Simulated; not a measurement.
AlGaN2 as one 4-atom ordering (P-4m2) on the zincblende lattice (r2SCAN geometry), in the program:

```
Al N Ga
1.0
     3.13847    0.00000    0.00000
     0.00000    3.13847    0.00000
     0.00000    0.00000    4.42272
Al N Ga
1 2 1
Direct
  0.00000 0.00000 0.00000
  0.00000 0.50000 0.23909
  0.50000 0.00000 0.76091
  0.50000 0.50000 0.50000
```

G0W0@r2SCAN with 238 empty bands, a screening cutoff of 180 eV and a 4×4×4 mesh (PAW, contour deformation) gives 4.550 eV over the mesh points, from an r2SCAN gap of 3.364 eV; it sums over 251 bands with 229 plane waves in the screening and a wave cutoff of 500 eV. G0W0 here is at a finite number of bands, screening cutoff and k mesh, not at the basis limit. The cell comes from a prototype generator: it can be a known phase or a hypothetical one. Spin polarisation is off.

(1) Estimate the gap with starting point HSE06.

(2) Estimate the gap with potentials of the kind norm-conserving.

(3) Estimate the gap with empty bands 463, screening cutoff 260 eV.

Results:

(1) 4.883 eV (+0.333 eV), from a Kohn-Sham gap of 4.176 eV.

(2) 4.611 eV (+0.061 eV), from a Kohn-Sham gap of 3.402 eV.

(3) 4.545 eV (-0.005 eV), from a Kohn-Sham gap of 3.364 eV.

With a shallow d shell on the cation, G0W0 converges slowly in bands and cutoff, so these values are in doubt.

Timing: 4 timed runs behind this (inputs of 4 atoms) needed 12 to 88 s of wall time each, on one NVIDIA H100 GPU, with 2 threads of AMD EPYC 7R13 (Zen 3). The hosts were shared with other jobs. The program was a development build.
